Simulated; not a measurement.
Co, fcc: geometry optimisation

Computed with DFT, BLYP, plane waves (420 eV) with PAW, scalar-relativistic. The PAW files were generated under PBE, with cores re-solved for the functional.

k-point mesh 15×15×15, Fermi-Dirac smearing 0.1 eV, no spin polarisation. Cell and atoms relax.

Starting structure:

```yaml
crystal:
  lattice:
    - [0.0, 1.7691019796, 1.7691019796]
    - [1.7691019796, 0.0, 1.7691019796]
    - [1.7691019796, 1.7691019796, 0.0]
  atoms:
    - { symbol: Co, position: [0.0, 0.0, 0.0] }
hamiltonian:
  xc: blyp
  pseudopotentials:
    kind: paw
    paw:
      Co: "pseudopotentials/Co.paw"
basis:
  ecutwfc: 420
  fft_grid_basis: typed
kpoints:
  mp_grid: { grid: [15, 15, 15], shift: [0, 0, 0] }
magnetization:
  spin_polarized: false
scf:
  occupations: { method: fermi_dirac, width: 0.1 }
relax:
  max_steps: 60
  f_tol: 0.01
  cell: {}
```

Problem. What cell does the relaxation end in?

Solution. Fm-3m with a = 3.509 Å; 10.80 Å³ per atom against 11.07 at the start (-2.5 %).

Problem. How much energy does the relaxation gain?

Solution. 4.5 meV per atom.

Path of the relaxation (the plane waves are chosen anew near the end, which can shift the energy a little):

```
step  E − E(final) (meV/atom)  V (Å³/atom)  P (GPa)  max force (eV/Å)
   0                     4.47       11.074    -5.15             0.000
   1                     0.74       10.923    -2.36             0.000
   2                    -0.30       10.799     0.11             0.000
   3                    -0.30       10.805     0.00             0.000
   4                    -0.01       10.805    -0.07             0.000
   5                    -0.01       10.801     0.00             0.000
   6                     0.00       10.801     0.00             0.000
```

Spin polarisation is off here; a magnetic state may lie lower.

Time and hardware: the BLYP relaxation behind this took 6.7 s (wall time) on 2 threads (processor not recorded). The program was a development build.
